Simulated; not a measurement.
Level of theory: DFT PBE, scalar-relativistic, plane waves, PAW. All cells share a 420 eV cutoff and Γ-centred k meshes spaced at most about 0.3 Å⁻¹ (about 0.25 or finer for metals, 2π included). No spin polarisation in the final relaxations.

Temperature and zero-point effects are left out.

Two forms of CaZr₂N₂ were relaxed alike.

A.

```
CELL_PARAMETERS angstrom
3.52178 0.00000 0.00000
-1.76089 3.04995 0.00000
0.00000 0.00000 9.10371
ATOMIC_POSITIONS crystal
Ca 0.66667 0.33333 0.50000
Zr 0.00000 0.00000 0.82759
Zr 0.00000 0.00000 0.17241
N 0.66667 0.33333 0.76366
N 0.66667 0.33333 0.23634
```

B.

```
CELL_PARAMETERS angstrom
3.34512 0.00000 0.00000
-1.67256 2.89696 0.00000
0.00000 0.00000 8.23334
ATOMIC_POSITIONS crystal
Ca 0.00000 0.00000 0.00000
Zr 0.33333 0.66667 0.67399
Zr 0.66667 0.33333 0.32601
N 0.33333 0.66667 0.19986
N 0.66667 0.33333 0.80014
```

Task: Which would you expect to be lower, and how large is the difference?

Result: B is lower, by 176 meV/atom. A has space group P-6m2 (No. 187), 19.6 Å³/atom and no gap on its mesh; B has space group P-3m1 (No. 164), 16.0 Å³/atom and no gap. Counting N atoms around Ca and Zr (those within 1.25 times the shortest such distance or 1.15 times the sum of covalent radii, 1.27 where that leaves under three), A has Ca 2, Zr 3 and B has Ca 6, Zr 3. The denser one is the lower, and pressure would at first widen the difference. Both come from invented guesses.

A magnetic state wasn't ruled out in cells without spin, among them P-3m1. Cells relaxed within their symmetry can be saddle points.

Time and hardware: of two of the runs behind this (PBE cell relaxation; inputs of 5 atoms), the shorter took 2.1 min of wall time and the longer 2.2 min, on one thread of Intel Xeon at 2.5 GHz (Skylake/Cascade Lake). Launch command: `dft run input.yaml --threads 1 --pin off --max-ram 2560MiB --backend cpu --events-out ev --progress --plain --runs-dir out`. The hosts were shared, and the program was a development build.
